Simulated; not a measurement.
An input and the part of its output that reports the observables at the nuclei.

The cell is a refined structure from the COD whose atoms were relaxed with PBE, the cell held.

```yaml
crystal:
  lattice:
    - [2.9209999115, 0.0, 0.0]
    - [-1.4604999557, 2.5296601278, 0.0]
    - [0.0, 0.0, 10.459]
  atoms:
    - { symbol: Li, position: [0.0, 0.0, 0.0] }
    - { symbol: Li, position: [0.0, 0.0, 0.5] }
    - { symbol: Nb, position: [0.3333333333, 0.6666666667, 0.75], spin: 2.0 }
    - { symbol: Nb, position: [0.6666666667, 0.3333333333, 0.25], spin: 2.0 }
    - { symbol: O, position: [0.3333333333, 0.6666666667, 0.1232868525] }
    - { symbol: O, position: [0.6666666667, 0.3333333333, 0.6232868525] }
    - { symbol: O, position: [0.3333333333, 0.6666666667, 0.3767131475] }
    - { symbol: O, position: [0.6666666667, 0.3333333333, 0.8767131475] }
magnetization:
  noncollinear: true
  spin_orbit: true
kpoints:
  mp_grid: { grid: [12, 12, 3] }
scf:
  occupations: { method: fermi_dirac, width: 0.02 }
hamiltonian:
  xc: pbe
  pseudopotentials: { kind: paw_fr }
output:
  forces: true
  stress: true
  populations: true
  efg:
    quadrupole_moments_barn: { Li: -0.0401, Nb: -0.32, O: -0.02558 }
    contact_densities: true
  write_density: true
  write_potential: true
  elf: true
  volumetric_format: npy
```

```sh
dft run input.yaml --threads 1 --pin off --max-ram 3072MiB --backend cpu --events-out ev --progress --plain --runs-dir out
```

Of the output, the block on the nuclei alone is shown; the set-up, the SCF iterations, energies, forces and stress are cut. One atom of each set with nearly equal values is shown.

```
--- PAW observables at the nuclei: V_zz in 10²¹ V/m², potentials from the cell's mean, atoms counted from 1 ---
  atom   1  Li V_zz =    +0.023546   η = 0.0000   by run symmetry: allowed   C_q = -0.0228 MHz
            electrostatic potential = -175.272133 V   contact ρ = 94.435261 e/Å³
  atom   3  Nb V_zz =    +4.280945   η = 0.0000   by run symmetry: allowed   C_q = -33.1241 MHz
            electrostatic potential = -6140.068386 V   contact ρ = 541731.191062 e/Å³
  atom   5  O  V_zz =    -1.801049   η = 0.0000   by run symmetry: allowed   C_q = +1.1140 MHz
            electrostatic potential = -626.843721 V   contact ρ = 2156.791353 e/Å³
```

Hardware: 1 thread of Intel Xeon Platinum 8488C (Sapphire Rapids) (x86_64; 16 cores open to the job, memory cap 3.0 GiB, no GPU), a shared host with a load of 0.3 a core. Wall time 92 s, CPU time 91 s, peak memory 0.77 GiB.
